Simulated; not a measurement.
Method: DFT PBE, scalar-relativistic, plane waves, PAW. Several structures of Pd₂W₂Se were relaxed, and the powder pattern of one of them was computed from 10° to 70° in 2θ (λ = 1.5406 Å; lines under 1 % are left out).

Cu Kα1 powder pattern (kinematic, no thermal factors).
2θ (°) (relative intensity): 15.14 (17), 16.69 (10), 22.61 (6), 23.69 (5), 28.23 (6), 33.75 (19), 35.01 (36), 37.18 (39), 37.88 (62), 39.02 (100), 41.01 (100), 46.16 (10), 46.56 (1), 49.42 (34), 49.80 (20), 51.63 (1), 52.89 (2), 54.12 (9), 54.64 (5), 57.05 (27), 58.40 (1), 58.73 (4), 61.19 (7), 61.52 (10), 63.11 (12), 63.60 (7), 63.91 (2), 65.32 (17), 66.27 (2), 68.88 (4)

Task: Which structure gives it?
A. Space group P-4 (No. 81), tetragonal, a = 5.307 Å, c = 5.847 Å. Around Pd lie 2 Se at 2.51–2.56 Å, 3 Pd at 2.82–2.83 Å, 6 W at 2.92–3.29 Å and 1 Pd at 3.10 Å; W has 2 Se at 2.54–2.58 Å, 2 W at 2.63 Å, 6 Pd at 2.92–3.29 Å and 2 W at 2.94–2.98 Å; around Se on its first site lie 4 W at 2.54 Å and 4 Pd at 2.56 Å; 1 more site not described.
B. Space group I4/mmm (No. 139), tetragonal, a = 2.786 Å, c = 21.146 Å. Pd has 4 W at 2.74 Å, 4 Pd at 2.79 Å and 4 Se at 3.01 Å; W is surrounded by 4 Pd at 2.74 Å, 4 W at 2.79 Å and 4 W at 2.95 Å; Se is surrounded by 4 Se at 2.79 Å and 8 Pd at 3.01 Å.
C. Space group P-3m1 (No. 164), trigonal, a = 2.924 Å, c = 10.726 Å. Pd has 3 W at 2.72 Å and 9 Pd at 2.87–2.92 Å; around W lie 3 Se at 2.67 Å, 3 Pd at 2.72 Å and 6 W at 2.92 Å; around Se lie 6 W at 2.67 Å and 6 Se at 2.92 Å.

Result: A. Its strongest line, at 2θ = 41.01°, has d = λ/(2 sin θ) = 2.199 Å and is the (2 1 1) reflection of the conventional P-4 cell with a = 5.307 Å, c = 5.847 Å. The others have their strongest lines at 38.7° (B); 39.3° (C).

The cells needn't be stable.
